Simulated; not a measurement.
# Calculated with an electronic-structure code: KYSe₂, single run

The command:

```bash
dft run input.yaml --threads 1 --pin off --max-ram 2560MiB --backend cpu --events-out ev --progress --plain --runs-dir out
```

The input file (plane waves):

```yaml
crystal:
  lattice:
    - [4.086369, 0.0, 0.0]
    - [-2.043185, 3.538902, 0.0]
    - [0.0, -2.359265, 7.412153]
  atoms:
    - { symbol: "Y", position: [0.5, 0.0, 0.5] }
    - { symbol: K, position: [0.0, 0.0, 0.0] }
    - { symbol: Se, position: [0.23444, 0.46888, 0.70332] }
    - { symbol: Se, position: [0.76556, 0.53112, 0.29668] }
kpoints:
  mp_grid: { grid: [5, 5, 5], shift: [0, 0, 0] }
magnetization:
  spin_polarized: true
scf:
  occupations: { method: fixed }
  max_iter: 60
hamiltonian:
  pseudopotentials: { kind: paw }
  xc: pbesol
basis:
  ecutwfc: 420
total_charge: -1.0
output:
  forces: true
  stress: true
  eigenvalues: true
```

Origin of the cell: a known structure type with other elements, at an estimated volume, so it need not be a known compound.

Output:

```
Error: inconsistent input (scf.occupations.method, magnetization): a σ = 0 step fill (method: fixed, or a smearing width below the step floor) cannot realise an odd electron count (53) without a locked total moment — the per-k integer fill puts the same N_el/2 bands in each spin channel; set magnetization.spin_polarized: true with magnetization.spin_locking.lock_magnetization: h […]
```

Problem. Why did it fail?

Solution. It holds fixed occupations whatever the gap: `scf.occupations` typed as { method: fixed }. The input was rejected before any iteration.

The run behind this (4 atoms in its input) lasted 0.18 s of wall time on one thread (processor not recorded). The program was a development build.
